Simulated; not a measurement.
Input

```yaml
crystal:
  lattice:
    - [3.3489585678, 0.0, 0.0]
    - [-1.6744792839, 2.9002831959, 0.0]
    - [0.0, 0.0, 11.1606979009]
  atoms:
    - { symbol: Bi, position: [0.0, 0.0, 0.0] }
    - { symbol: Bi, position: [0.0, 0.0, 0.5] }
    - { symbol: Bi, position: [0.3333333333, 0.6666666667, 0.25] }
    - { symbol: Bi, position: [0.6666666667, 0.3333333333, 0.75] }
hamiltonian:
  xc: lda
  pseudopotentials:
    kind: paw
    paw:
      Bi: "pseudopotentials/Bi.paw"
basis:
  ecutwfc: 420
  fft_grid_basis: typed
kpoints:
  mp_grid: { grid: [12, 12, 3], shift: [0, 0, 0] }
magnetization:
  spin_polarized: false
scf:
  occupations: { method: fermi_dirac, width: 0.1 }
  lower_state_search: "off"
output:
  stress: true
  write_density: true
  write_potential: true
  elf: true
  volumetric_format: npy
```

Output

```
Warning: the record states the generating functional pbe (its physics header spells it `PBE`), which answers neither for hamiltonian.xc's functional nor for the lda family's — results may be inconsistent (PPs are generated against a specific XC)
Engine: dft, aarch64-unknown-linux-gnu
Pseudopotentials: kind: paw
Pseudopotential: Bi, paw, valence charge 15, recommended cutoff 420 eV (normal) 
Functional definition: SPW92
  exchange = slater_x
  correlation = pw_c
Crystal: 4 atoms, lattice volume = 108.403 Å³
Basis set: ecut = 420 eV, 2161 PW (Γ)
Bands: 36, of which v1, the nominal top of the filled ones, is band 30 counted from 1 (29 counted from 0)
Symmetry: 24 space group operations
Space group: P63/mmc (ITA 194), of the structure as read, at distance tolerance 4.8e-5 Å
k-points: 38 of 432
Non-local potential: Bi, projectors of the file, l = 0: 2, l = 1: 2, l = 2: 2, l = 3: 2
PAW form: soft (Blöchl's): semilocal exchange-correlation on the pseudo side does not see the compensation charge
PAW frozen core: Bi, regenerated for the run's functional, and the local potential with it (the file was generated under x = pbe(κ = 0.804, μ = 0.2195149727645171), c = pbe(β = 0.06672455060314922))
PAW one-centre angular grid: Bi, 590 points (default); XC on 64 Gauss nodes
Initial density: superposition of atomic densities (neutral atoms: chi_scale 0, normalization atom), corrected by the library's trained network
Initial wavefunctions: pseudopotential atomic-orbital guess
Functional: x = slater, c = lda
SCF iter   1: F=—  HF=-48342.837217 eV  |F-HF|=—  |Δ(HF+E_count)|=         —  Δρ=3.55e-3  dr2=7.68e-3  ethr=1.77e-3  ⟨swp⟩=6.9  Hψ=6182  notcnv=0
SCF iter   2: F=—  HF=-48342.836267 eV  |F-HF|=—  |Δ(HF+E_count)|=   9.50e-4  Δρ=1.95e-3  dr2=2.65e-3  ethr=1.28e-5  ⟨swp⟩=2.2  Hψ=2219  notcnv=0
SCF iter   3: F=—  HF=-48342.835665 eV  |F-HF|=—  |Δ(HF+E_count)|=   6.02e-4  Δρ=3.31e-4  dr2=1.84e-4  ethr=4.41e-6  ⟨swp⟩=2.9  Hψ=2435  notcnv=0
SCF iter   4: F=—  HF=-48342.835627 eV  |F-HF|=—  |Δ(HF+E_count)|=   3.75e-5  Δρ=6.31e-5  dr2=5.16e-6  ethr=3.06e-7  ⟨swp⟩=2.0  Hψ=1690  notcnv=0
SCF iter   5: F=—  HF=-48342.835638 eV  |F-HF|=—  |Δ(HF+E_count)|=   1.05e-5  Δρ=1.27e-5  dr2=1.84e-7  ethr=8.60e-9  ⟨swp⟩=2.8  Hψ=2547  notcnv=0
SCF iter   6: F=-48342.835638 eV  HF=-48342.835638 eV  |F-HF|=6.17e-9  |Δ(HF+E_count)|=   2.58e-8  Δρ=3.15e-6  dr2=1.43e-8  ethr=1.67e-10  ⟨swp⟩=9.3  Hψ=9357  notcnv=0
SCF 1 converged in 6 iterations: F = -48342.835638 eV  dr2 = 1.43e-8
SCF converged after 6 iterations
Free energy (F): -48342.835638 eV
Harris-Foulkes:  -48342.835638 eV  (|F-HF|=6.17e-9)
Internal energy: -48342.765026 eV  (E = F + TS)
E sigma→0 (E₀):  -48342.800332 eV
Entropy (-TS):   -0.070612 eV (-17.653 meV/atom)
Fermi energy:    13.867792 eV
--- Per-component energies (eV) ---
  E_band       = -211.569434
  E_kinetic    = 1221.767458
  E_local      = -5194.355648  (includes V_loc(G=0)·N_el)
  E_nonlocal   = 2255.345862
  E_hartree    = 1623.461070
  E_xc         = -608.222982
  E_vxc        = -586.521487  (∫ρ·V_xc dr)
  E_paw        = -41410.401377  (= ΣΔE_a)
  E_vpaw       = -1154.727160  (= ΣTr[D̂ρ^β])
  E_aug_tail   = -0.002118  (compensation charges beyond the density's cutoff)
  E_ewald      = -6230.337752
  E_core_change = -0.019539  (= ΣΔE_core)
  E_smearing   = -0.070612  (= −TS)
  E_closure    = -0.000000  (closes the sum)
  Σ components = -48342.835638   (vs F -48342.835638, Δ=0.00e0)
--- Stress (GPa, compression-positive) ---
        6.182874       0.000000       0.000000
        0.000000       6.182874       0.000000
        0.000000       0.000000       6.261872
  P = ⅓ Tr σ = 6.2092 GPa (62.092 kbar)
--- Band table (eV; the first three rows and the last of 38) ---
  k-point 0: bands = ["-9.2263", "-9.2215", "-9.2215", "-9.2210", "-9.2193", "-9.2184", "-9.2116", "-9.2116", "-9.1995", "-9.1995", "-9.1915", "-9.1915", "-9.1164", "-9.1164", "-9.0643", "-9.0643", "-9.0493", "-9.0493", "-8.9944", "-8.9944", "-0.8159", "0.3790", "0.3907", "2.6179", "7.6964", "12.5659", "12.5735", "18.0431", "18.0431", "18.8619", "18.8619", "18.8729", "18.8729", "19.4376", "19.8605", "19.8605"]
  k-point 1: bands = ["-9.2251", "-9.2225", "-9.2189", "-9.2184", "-9.2170", "-9.2170", "-9.2104", "-9.2104", "-9.2021", "-9.2021", "-9.1965", "-9.1965", "-9.1074", "-9.1074", "-9.0861", "-9.0861", "-9.0259", "-9.0259", "-9.0031", "-9.0031", "-0.6800", "-0.2750", "1.2500", "2.1562", "8.4564", "10.2507", "15.1885", "17.8569", "18.1464", "18.1464", "18.4390", "18.4390", "19.3366", "19.3366", "19.7136", "19.7136"]
  k-point 2: bands = ["-9.2307", "-9.2259", "-9.2197", "-9.2192", "-9.2112", "-9.2088", "-9.2066", "-9.1973", "-9.1919", "-9.1863", "-9.1837", "-9.1766", "-9.1241", "-9.1206", "-9.0661", "-9.0646", "-9.0536", "-9.0501", "-9.0039", "-8.9934", "-0.6886", "0.5024", "0.5142", "2.7179", "7.8424", "12.6394", "12.6482", "16.6554", "17.5333", "17.6283", "17.6514", "18.5367", "18.5424", "18.8913", "19.3630", "19.9329"]
  k-point 37: bands = ["-9.2485", "-9.2485", "-9.2127", "-9.1828", "-9.1661", "-9.1661", "-9.1219", "-9.1219", "-9.1120", "-9.1076", "-9.1076", "-9.0945", "-9.0787", "-9.0787", "-9.0689", "-9.0689", "-9.0110", "-8.9981", "-8.9968", "-8.9968", "3.8192", "3.8732", "3.8732", "3.9097", "9.4182", "9.4182", "9.8312", "10.5851", "10.5851", "10.6439", "11.5992", "11.5992", "14.2781", "15.1338", "15.1338", "15.9552"]
```

Time and hardware: the run behind this (4 atoms in its input) took 7.8 s of wall time on 2 threads of Arm Neoverse N1. The host was shared, and the program was a development build.
